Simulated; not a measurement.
Computed with an electronic-structure code, DFT PBE, scalar-relativistic, plane waves, PAW. Settings: cutoff 420 eV, Γ-centred meshes spaced at most about 0.3 Å⁻¹, and about 0.25 Å⁻¹ or finer for metals (2π included), Gaussian smearing. No spin polarisation.

Formation energies are uncorrected and refer to the elements' standard structures at the same level (O₂ as a molecule).

Temperature and zero-point effects are left out. The comparison covers the computed candidates alone. Weakly bound directions are ill-defined at this level, which has no dispersion term.

A search for ZnGa2O2 gave 5 distinct relaxed structures. Coordination counts O atoms around Ga and Zn (those within 1.25 times the shortest such distance or 1.15 times the sum of covalent radii; the shortest distance is added where it is long for a bond). Cells relaxed within their symmetry can be saddle points.

**Question.** Which structure of ZnGa2O2 came out lowest?

**Answer.** The one with space group I4/mcm (No. 140), reached from: CaBe2N2 type (I4/mcm). It has a = 6.741 Å, c = 7.545 Å, 17.1 Å³/atom, no gap on the mesh. Zn is surrounded by 8 Ga at 3.16 Å and 8 O at 3.23 Å; around Ga lie 3 O at 1.96–1.99 Å, 1 Ga at 3.02 Å and 4 Zn at 3.16 Å; around O lie 3 Ga at 1.96–1.99 Å, 1 O at 2.59 Å and 4 Zn at 3.23 Å. Its energy over the elements is −0.54 eV/atom. It lies below the elements, which doesn't yet make it stable against other compounds or structures. An observed structure of this formula, if there is one, may be missing.

```xyz
10
Lattice="-3.3707 3.3707 3.7725 3.3707 -3.3707 3.7725 3.3707 3.3707 -3.7725" Properties=species:S:1:pos:R:3 pbc="T T T"
Zn    0.0000    0.0000    1.8863
Zn    0.0000    0.0000    5.6588
Ga   -1.0670    2.3036    3.7725
Ga    1.0670    2.3036    0.0000
Ga    4.4377    1.0670    0.0000
Ga    2.3036    1.0670    3.7725
O     2.4541   -0.9165    3.7725
O     0.9165    2.4541    3.7725
O     0.9165    4.2872    0.0000
O     2.4541    0.9165    0.0000
```

**Question.** How much higher is the P4/mmm structure with 13.1 Å³/atom and coordination Zn 8 from 3.1 Å, Ga 4 (reached from: BaAs2Pd2 type (P4/mmm))?

**Answer.** 256 meV/atom. It has no gap on its mesh.

**Question.** How much higher is the P6/mmm structure with 18.3 Å³/atom and coordination Zn 12 from 3.6 Å, Ga 2 (reached from: random cell)?

**Answer.** 203 meV/atom. It has no gap on its mesh.

Some structure types and database cells were kept out of the candidates from the start, so a known form may be missing.
